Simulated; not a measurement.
# B$_{5}$C$_{2}$ (C2/m) at 2 levels of theory

One geometry, relaxed with PBE; plane waves with PAW potentials, scalar-relativistic. No spin polarisation. Gaps are the least over mesh and band path; pressure is positive in compression.

```cif
data_structure
_symmetry_space_group_name_H-M 'C2/m'
_symmetry_Int_Tables_number 12
_cell_length_a 8.1984
_cell_length_b 5.5205
_cell_length_c 4.7546
_cell_angle_alpha 90.000
_cell_angle_beta 116.126
_cell_angle_gamma 90.000
_cell_volume 193.20
loop_
_atom_site_label
_atom_site_type_symbol
_atom_site_symmetry_multiplicity
_atom_site_Wyckoff_symbol
_atom_site_fract_x
_atom_site_fract_y
_atom_site_fract_z
_atom_site_occupancy
B1 B 8 j 0.55493 0.76064 0.21353 1
B2 B 8 j 0.83212 0.16133 0.00637 1
B3 B 4 i 0.79042 0.00000 0.67679 1
C1 C 4 i 0.57905 0.00000 0.41845 1
C2 C 4 i 0.99944 0.00000 0.33844 1
```

| level | cutoff (eV) | k mesh | gap (eV) | pressure (GPa) |
| --- | --- | --- | --- | --- |
| PBE | 420 | 6×6×6 | 2.53 | 0.0 |

**Question.** What comes out on the same cell with r2SCAN?

**Answer.**
```csv
level,cutoff (eV),k mesh,gap (eV),pressure (GPa)
r2SCAN,500,6×6×6,2.78,-2.0
```

The cell was found from a proposed guess, not taken from experiment.

Wall-clock times with 14 atoms in the input, where recorded: PBE cell relaxation (2 runs), 22 to 26 s each; PBE single point, 47 s; r2SCAN single point, 72 s. They ran on one thread of Intel Xeon 6975P-C (Granite Rapids). This isn't a like-for-like benchmark. The hosts were shared, so the times are rough. The program was a development build.
